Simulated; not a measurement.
Method: DFT PBE, scalar-relativistic, plane waves, PAW. All cells share a 420 eV cutoff and Γ-centred k meshes spaced at most about 0.3 Å⁻¹ (2π included). No spin polarisation in the final relaxations.

Temperature and zero-point effects are left out.

Two forms of SiGe3C4 were relaxed alike.

1.

```
CELL_PARAMETERS angstrom
4.54902 0.00000 0.00000
0.00000 4.54902 0.00000
0.00000 0.00000 4.54902
ATOMIC_POSITIONS crystal
Si 0.50000 0.50000 0.50000
Ge 0.00000 0.50000 0.00000
Ge 0.00000 0.00000 0.50000
Ge 0.50000 0.00000 0.00000
C 0.25731 0.74269 0.74269
C 0.25731 0.25731 0.25731
C 0.74269 0.74269 0.25731
C 0.74269 0.25731 0.74269
```

2.

```
CELL_PARAMETERS angstrom
3.21773 0.00000 0.00000
0.00000 3.21773 0.00000
0.00000 0.00000 9.09276
ATOMIC_POSITIONS crystal
Si 0.00000 0.00000 0.50000
Ge 0.00000 0.00000 0.00000
Ge 0.50000 0.50000 0.25545
Ge 0.50000 0.50000 0.74455
C 0.50000 0.00000 0.38490
C 0.00000 0.50000 0.61510
C 0.50000 0.00000 0.87237
C 0.00000 0.50000 0.12763
```

Question: Which arrangement of the elements on these sites is preferred, and by what margin?

Answer: They are level within the accuracy (3 meV/atom apart, with cell 1 the lower in these runs). The two share one framework of sites and differ in which element sits where. Cell 1 has Si and Ge ordered on zinc blende sites, space group P-43m (No. 215), 11.8 Å³/atom and a gap of 1.77 eV on its mesh; cell 2 has Si and Ge ordered on zinc blende sites, space group P-4m2 (No. 115), 11.8 Å³/atom and a gap of 1.57 eV. Counting C atoms around Ge and Si (those within 1.25 times the shortest such distance or 1.15 times the sum of covalent radii), cell 1 and cell 2 both have Si 4, Ge 4. Even the lower one lies +0.29 eV/atom against the reference forms of the elements (uncorrected), so neither is stable at this level. Both come from invented guesses.

Kohn–Sham gaps at this level usually fall short of measured ones. Cells relaxed within their symmetry can be saddle points.

Of two of the runs behind this (PBE cell relaxation; inputs of 8 atoms), the shorter needed 23 s of wall time and the longer 38 s, on one thread of AMD EPYC 7R43 (Zen 3). Launch command: `dft run input.yaml --threads 1 --pin off --max-ram 2560MiB --backend cpu --events-out ev --progress --plain --runs-dir out`. The hosts were shared, and the program was a development build.
